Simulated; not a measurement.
What DFT gives for Cs₂HgO₂

```
Hg O Cs
1.0
     0.00000    4.18084    0.00000
     4.18084    0.00000    0.00000
     2.09042    2.09042   -7.19148
Hg O Cs
1 2 2
Direct
  0.00000 0.00000 0.00000
  0.13870 0.13870 0.72260
  0.86130 0.86130 0.27740
  0.33300 0.33300 0.33400
  0.66700 0.66700 0.66600
```

Single point with r2SCAN, no spin polarisation. Cutoff 500 eV, PAW datasets, 6×6×6 Γ-centred k mesh, methfessel-paxton filling (width 0.2017 eV).

Q: Which atom feels the largest force, and which way?

A: The largest is on O2 (and as large on other atoms): 0.94 eV/Å, components (0.00, 0.00, -0.94). It makes 0° with the line to a nearest neighbour, Hg1 at 1.99 Å, pointing towards it.

Q: Which element gives electrons and which takes them?

A: Bader charges in e: Cs +0.82, Hg +0.65, O -1.14. In the mean Cs gives up most and O takes most.

Q: Metal or insulator? Give the gap.

A: The gap is 2.26 eV, indirect (the least direct gap found is 2.52 eV). A semilocal functional usually gives too small a gap.

Q: What is the formation energy?

A: -1.11 eV an atom against the elements' usual phases (free molecules for gases, crystals otherwise, with no correction for O₂ or N₂), so it is bound against them; other compounds may still compete. Relaxing would lower it.

Q: What does the stress say?

A: The pressure is 3.0 GPa (compression positive), so with the atoms held at these fractions the cell would first expand; the forces are large, so a full relaxation may end otherwise. The principal stresses 0.5, 4.3, 4.3 GPa differ, so its shape would change too.

Q: What do density and ELF say about some of the short contacts?

A: Hg–O at 1.99 Å: least valence density 0.94 e/Å³ and ELF 0.29 there. Cs–O at 2.79 Å: least valence density 0.17 e/Å³ and ELF 0.07 there, a closed-shell (ionic or weak) contact. Both are smooth PAW fields, read partly inside the augmentation spheres.

Origin: a known structure type with other elements, at an estimated volume, so it need not be a known compound. Caveats: no spin-orbit coupling, which can shift this gap by tenths of an eV; wide smearing.

The run behind this (5 atoms in its input) took 60 s (wall time) on one thread (processor not recorded). The program was a development build.
